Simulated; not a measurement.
**SiO2 with Cr replacing Si: Gradients and hyperfine constants around a point defect**

Defect: Cr replacing Si, cell charge -1, 36 atoms; a supercell of SiO2 (quartz type, P3_121) built from a COD entry, with the ions relaxed around the defect (PBE).

```
CELL_PARAMETERS angstrom
-7.37370 4.25721 5.40910
7.37370 -4.25721 5.40910
2.45790 4.25721 -5.40910
ATOMIC_POSITIONS crystal
Cr 0.16839 0.45397 0.28729
Si 0.68622 0.95065 0.29354
Si 0.64676 0.41622 0.74374
Si 0.16653 0.92779 0.75850
Si 0.59758 0.33053 0.26216
Si 0.08793 0.81923 0.24775
Si 0.11802 0.34491 0.78800
Si 0.62189 0.85091 0.80491
Si 0.21726 0.22294 0.44693
Si 0.73719 0.73903 0.47815
Si 0.71284 0.22370 0.93759
Si 0.24266 0.73410 0.96965
O 0.64824 0.51529 0.28551
O 0.13580 0.00011 0.26277
O 0.15160 0.51106 0.76699
O 0.63617 0.00424 0.76570
O 0.45745 0.39395 0.62424
O 0.97563 0.90084 0.65593
O 0.93711 0.40147 0.09266
O 0.48520 0.91163 0.17558
O 0.69934 0.39648 0.55538
O 0.19643 0.89503 0.54757
O 0.24923 0.45138 0.10045
O 0.75089 0.95752 0.12351
O 0.09378 0.23670 0.24780
O 0.63710 0.77045 0.28392
O 0.57682 0.23361 0.73531
O 0.13559 0.76361 0.77679
O 0.70679 0.77451 0.68834
O 0.19051 0.25290 0.66276
O 0.18218 0.74967 0.14836
O 0.68105 0.25272 0.14957
O 0.39917 0.66998 0.65199
O 0.87726 0.16647 0.60298
O 0.84634 0.63833 0.04614
O 0.35703 0.15167 0.05510
```

Sites (sets of like atoms) are named by element and the number of their first atom in this list.

The defect sits at fractional position (0.1684, 0.4540, 0.2873).

Level of theory: DFT, r2SCAN, plane waves and PAW, scalar-relativistic, collinear spin, 500 eV cutoff, Γ-centred 3×3×4 k-points, Fermi–Dirac smearing 0.01 eV, cell charge -1. Start moments as typed (μB): 3 on each Cr, none on the rest.

Conventions: |V_zz| ≥ |V_yy| ≥ |V_xx|, η = (V_xx − V_yy)/V_zz, C_Q = eQV_zz/h.

Moments used: Q(53Cr) = -150.0 mb; Q(17O) = -25.58 mb. A dash for C_Q marks nuclei without such a moment.

A_iso = (2μ₀/3) g_e μB g_N μN ρ_s(0)/(2S h), the Fermi-contact part, from the all-electron spin density at the nucleus; none is given for heavy atoms that carry spin.

The last gradient column comes from a run on the pure host: its own cell of 9 atoms at the same lattice, r2SCAN, 6×6×5 k-points, ions relaxed with PBE. Small differences can come from the two k-meshes. The host run has forces up to 0.3 eV/Å, so its positions are off equilibrium and its gradients hang on them. Its pressure is -3 GPa.

(1) What gradients do the nuclei at and around the defect feel?

Answers

(1) The cell carries 3 unpaired electrons (S = 3/2).

```csv
site,atoms alike,distance (Å),to the next image (Å),V_zz (10²¹ V/m²),η,C_Q (MHz),V_zz (η) in the pure host,m (μB),A_iso (MHz)
Cr,1,0.00,7.31,-8.65,0.74,31.4,Si 0.60 (0.56),2.25,24.7 (53Cr)
O25,1,1.84,6.33,6.86,0.36,-4.25,9.21 (0.25),0.02,-2.4 (17O)
O23,1,1.85,5.68,6.53,0.46,-4.04,9.21 (0.25),0.02,-1.7 (17O)
O33,1,1.85,5.87,4.77,0.69,-2.95,9.21 (0.25),0.03,-12.7 (17O)
O19,1,1.86,6.50,4.63,0.67,-2.86,9.21 (0.25),0.03,-13.9 (17O)
Si7,1,3.11,4.37,-2.48,0.08,–,0.60 (0.56),0.00,-9.3 (29Si)
Si9,1,3.12,5.95,-2.51,0.36,–,0.60 (0.56),0.00,-9.8 (29Si)
Si11,1,3.15,5.18,-2.62,0.65,–,0.60 (0.56),0.00,-10.9 (29Si)
Si8,1,3.15,4.34,-2.25,0.39,–,0.60 (0.56),0.00,-11.0 (29Si)
Si5,1,5.04,5.26,-0.79,0.82,–,0.60 (0.56),0.00,-0.1 (29Si)
O21,1,5.14,5.30,8.97,0.27,-5.55,9.21 (0.25),0.00,0.0 (17O)
```

The nearest sites are listed, then the nearest (where missing) and the farthest of each element: 11 of 36 sites, with |V_zz| up to 9.89 on the others.

Against the pure host, among the host's own atoms, the gradient tensor moves most on O19 at 1.86 Å, by 5.39 along its most changed direction (V_zz from 9.21 to 4.63); on O21, the farthest listed (5.14 Å), it moves by 0.99. On Si7, Si9, Si11, Si8 and Si5 the largest value lies along another axis than in the host, so the two V_zz can't be compared directly.

The impurity has 4 O at 1.84–1.86 Å.

The defect repeats with the cell of 36 atoms, so it feels its images. Si5 and O21 lie about as near to a second image as to the first, so V_zz and η there (zeros too) aren't those beside a lone defect. A uniform background compensates the cell's charge. The program didn't check the stability of this electronic state in full, so a lower one may lie near. At these positions the forces reach 0.5 eV/Å with r2SCAN. Semilocal functionals spread defect spins too far and underestimate core polarisation. Measured constants also hold orbital terms, which on transition-metal ions can be as large as the contact part and opposite in sign.

Hardware: 4 threads of Arm Neoverse V2 (aarch64; 8 cores open to the job, memory cap 10.0 GiB, no GPU), a shared host with a load of 0.6 a core. Wall time 6.3 min, CPU time 25 min, peak memory 4.3 GiB.
